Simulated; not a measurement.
Here is an unrelaxed guess for BeS2.

Only a and b repeat, and vacuum parts the sheet from its images along c.

```cif
data_structure
_symmetry_space_group_name_H-M 'P 1'
_symmetry_Int_Tables_number 1
_cell_length_a 3.0923
_cell_length_b 3.0923
_cell_length_c 17.0000
_cell_angle_alpha 90.000
_cell_angle_beta 90.000
_cell_angle_gamma 120.000
_cell_volume 140.78
loop_
_atom_site_label
_atom_site_type_symbol
_atom_site_fract_x
_atom_site_fract_y
_atom_site_fract_z
_atom_site_occupancy
Be1 Be 0.00000 0.00000 0.50200 1
S1 S 0.66667 0.33333 0.56169 1
S2 S 0.33333 0.66667 0.43831 1
```

Computed with DFT PBE, scalar-relativistic, plane waves, PAW. Cutoff 420 eV; k points 6×6×1 on the computed 3-atom cell (Γ-centred); Gaussian smearing, width 0.10 eV; no spin polarisation.

Formation energies are uncorrected and refer to the elements' standard structures at the same level.

Question: How far from equilibrium is it?

Answer: The largest force is 2.42 eV/Å, and the energy is +0.31 eV/atom against the elements. The shortest distance is 2.05 Å.

Question: How much does it gain on relaxing, and where does it end?

Answer: Relaxing gains about 0.31 eV/atom (the start's value is from the coarse mesh, so the gain is rough) in 13 ionic steps and ends at 0.00 eV/atom on the finer mesh. The symmetry goes from p3m1 (No. 69) to p-3m1 (No. 72). The area per atom shrinks by 11.8 %, from 2.8 to 2.4 Å². The shortest distance goes from 2.05 Å (Be–S) to 2.24 Å (Be–S). In-plane cell: a = 2.903 Å, b = 2.903 Å, γ = 120.0°, thickness 2.98 Å between the outermost nuclei. Be at height 1.49 Å has 6 S at 2.24 Å; S at height 2.98 Å has 3 Be at 2.24 Å.

The last run used an 18×18×1 mesh for its 3-atom cell and Gaussian smearing of 0.10 eV. For metals, differences of a few meV/atom aren't resolved. The reference form of S is held partly by dispersion forces, which this level lacks. The relaxation can't lower the symmetry of the start. Symmetry constrained the relaxation, so the result can be a saddle point.

Wall time of the runs with 3 atoms in the input, where recorded: PBE single point, 3.2 s; PBE cell relaxation (2 runs), 28 to 40 s each. They ran on one thread of Arm Neoverse V1. Launch command: `dft run input.yaml --threads 1 --pin off --max-ram 2048MiB --backend cpu --events-out ev --progress --plain --runs-dir out`. This isn't a like-for-like benchmark. The hosts were shared with other jobs. The program was a development build.
